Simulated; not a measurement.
Input, command and steps of a relaxation.

```yaml
crystal:
  lattice:
    - [3.7857419235, 0.0, 0.0]
    - [0.0, 3.7857419235, 0.0]
    - [0.0, 0.0, 3.7857419235]
  atoms:
    - { symbol: Ca, position: [0.5, 0.5, 0.5] }
    - { symbol: Rh, position: [0.0, 0.0, 0.0], spin: 2.53 }
    - { symbol: O, position: [0.0, 0.5, 0.5], spin: 0.52 }
    - { symbol: O, position: [0.5, 0.0, 0.5], spin: 0.52 }
    - { symbol: O, position: [0.5, 0.5, 0.0], spin: 0.52 }
basis:
  ecutwfc: 420
kpoints:
  mp_grid: { grid: [4, 4, 4] }
hamiltonian:
  xc: pbe
scf:
  occupations: { method: gaussian, width: 0.1 }
  lower_state_search: "off"
output:
  forces: true
  stress: true
  eigenvalues: true
  populations: true
magnetization:
  spin_polarized: true
relax:
  adjacent_minimum: "off"
  f_tol: 0.04
  max_steps: 70
  cell: { stress_tol: 0.4 }
```

```bash
dft run input.yaml --threads 1 --pin off --max-ram 2560MiB --backend cpu --events-out ev --progress --plain --runs-dir out
```

Computed with an electronic-structure code, DFT PBE, scalar-relativistic, plane waves, PAW.

Of 8 frames 8 are shown, positions in Å and forces in eV/Å; the SCF threshold varies from step to step. Steps run on the plane waves of an earlier cell, with a Pulay correction in the pressure. The basis is chosen afresh for the last frame, the zero of the energies, and at times for earlier ones too; energy and pressure can step there, also at an unchanged geometry. Here that happened at steps 5 (-66 meV/atom, 5.6 GPa), 8 (-5 meV/atom, 0.1 GPa); frames between the last choice of the basis and such a step carry an error that grows, as the cell changes, to that size.

```xyz
5
Lattice="3.7857 0.0000 0.0000 0.0000 3.7857 0.0000 0.0000 0.0000 3.7857" Properties=species:S:1:pos:R:3:forces:R:3 pbc="T T T" step=1 free_energy_over_end_meV_per_atom=547.21 pressure_GPa=45.46
Ca    1.8929    1.8929    1.8929    0.0000    0.0000    0.0000
Rh    0.0000    0.0000    0.0000    0.0000    0.0000    0.0000
O     0.0000    1.8929    1.8929    0.0000    0.0000    0.0000
O     1.8929    0.0000    1.8929    0.0000    0.0000    0.0000
O     1.8929    1.8929    0.0000    0.0000    0.0000    0.0000
5
Lattice="3.9703 0.0000 0.0000 0.0000 3.9703 0.0000 0.0000 0.0000 3.9703" Properties=species:S:1:pos:R:3:forces:R:3 pbc="T T T" step=2 free_energy_over_end_meV_per_atom=216.37 pressure_GPa=22.85
Ca    1.9851    1.9851    1.9851    0.0000    0.0000    0.0000
Rh    0.0000    0.0000    0.0000    0.0000    0.0000    0.0000
O     0.0000    1.9851    1.9851    0.0000    0.0000    0.0000
O     1.9851    0.0000    1.9851    0.0000    0.0000    0.0000
O     1.9851    1.9851    0.0000    0.0000    0.0000    0.0000
5
Lattice="4.1549 0.0000 0.0000 0.0000 4.1549 0.0000 0.0000 0.0000 4.1549" Properties=species:S:1:pos:R:3:forces:R:3 pbc="T T T" step=3 free_energy_over_end_meV_per_atom=87.47 pressure_GPa=2.33
Ca    2.0774    2.0774    2.0774    0.0000    0.0000    0.0000
Rh    0.0000    0.0000    0.0000    0.0000    0.0000    0.0000
O     0.0000    2.0774    2.0774    0.0000    0.0000    0.0000
O     2.0774    0.0000    2.0774    0.0000    0.0000    0.0000
O     2.0774    2.0774    0.0000    0.0000    0.0000    0.0000
5
Lattice="4.1780 0.0000 0.0000 0.0000 4.1780 0.0000 0.0000 0.0000 4.1780" Properties=species:S:1:pos:R:3:forces:R:3 pbc="T T T" step=4 free_energy_over_end_meV_per_atom=86.34 pressure_GPa=0.21
Ca    2.0890    2.0890    2.0890    0.0000    0.0000    0.0000
Rh    0.0000    0.0000    0.0000    0.0000    0.0000    0.0000
O     0.0000    2.0890    2.0890    0.0000    0.0000    0.0000
O     2.0890    0.0000    2.0890    0.0000    0.0000    0.0000
O     2.0890    2.0890    0.0000    0.0000    0.0000    0.0000
5
Lattice="4.1780 0.0000 0.0000 0.0000 4.1780 0.0000 0.0000 0.0000 4.1780" Properties=species:S:1:pos:R:3:forces:R:3 pbc="T T T" step=5 free_energy_over_end_meV_per_atom=19.92 pressure_GPa=5.84
Ca    2.0890    2.0890    2.0890    0.0000    0.0000    0.0000
Rh    0.0000    0.0000    0.0000    0.0000    0.0000    0.0000
O     0.0000    2.0890    2.0890    0.0000    0.0000    0.0000
O     2.0890    0.0000    2.0890    0.0000    0.0000    0.0000
O     2.0890    2.0890    0.0000    0.0000    0.0000    0.0000
5
Lattice="4.2428 0.0000 0.0000 0.0000 4.2428 0.0000 0.0000 0.0000 4.2428" Properties=species:S:1:pos:R:3:forces:R:3 pbc="T T T" step=6 free_energy_over_end_meV_per_atom=5.83 pressure_GPa=2.07
Ca    2.1214    2.1214    2.1214    0.0000    0.0000    0.0000
Rh    0.0000    0.0000    0.0000    0.0000    0.0000    0.0000
O     0.0000    2.1214    2.1214    0.0000    0.0000    0.0000
O     2.1214    0.0000    2.1214    0.0000    0.0000    0.0000
O     2.1214    2.1214    0.0000    0.0000    0.0000    0.0000
5
Lattice="4.2879 0.0000 0.0000 0.0000 4.2879 0.0000 0.0000 0.0000 4.2879" Properties=species:S:1:pos:R:3:forces:R:3 pbc="T T T" step=7 free_energy_over_end_meV_per_atom=5.43 pressure_GPa=-0.12
Ca    2.1440    2.1440    2.1440    0.0000    0.0000    0.0000
Rh    0.0000    0.0000    0.0000    0.0000    0.0000    0.0000
O     0.0000    2.1440    2.1440    0.0000    0.0000    0.0000
O     2.1440    0.0000    2.1440    0.0000    0.0000    0.0000
O     2.1440    2.1440    0.0000    0.0000    0.0000    0.0000
5
Lattice="4.2879 0.0000 0.0000 0.0000 4.2879 0.0000 0.0000 0.0000 4.2879" Properties=species:S:1:pos:R:3:forces:R:3 pbc="T T T" step=8 free_energy_over_end_meV_per_atom=0.00 pressure_GPa=-0.03
Ca    2.1440    2.1440    2.1440    0.0000    0.0000    0.0000
Rh    0.0000    0.0000    0.0000    0.0000    0.0000    0.0000
O     0.0000    2.1440    2.1440    0.0000    0.0000    0.0000
O     2.1440    0.0000    2.1440    0.0000    0.0000    0.0000
O     2.1440    2.1440    0.0000    0.0000    0.0000    0.0000
```

The start puts this composition into another compound's structure type, which needn't suit it. The cell swells from 10.9 to 15.8 Å³ an atom, so the end can be far from any stable crystal. At the end the space group is Pm-3m (tolerance 0.05 Å).

The run took 23 s on 1 thread of Arm Neoverse V2, on a shared host, peak memory 0.34 GiB.

The k mesh is coarse.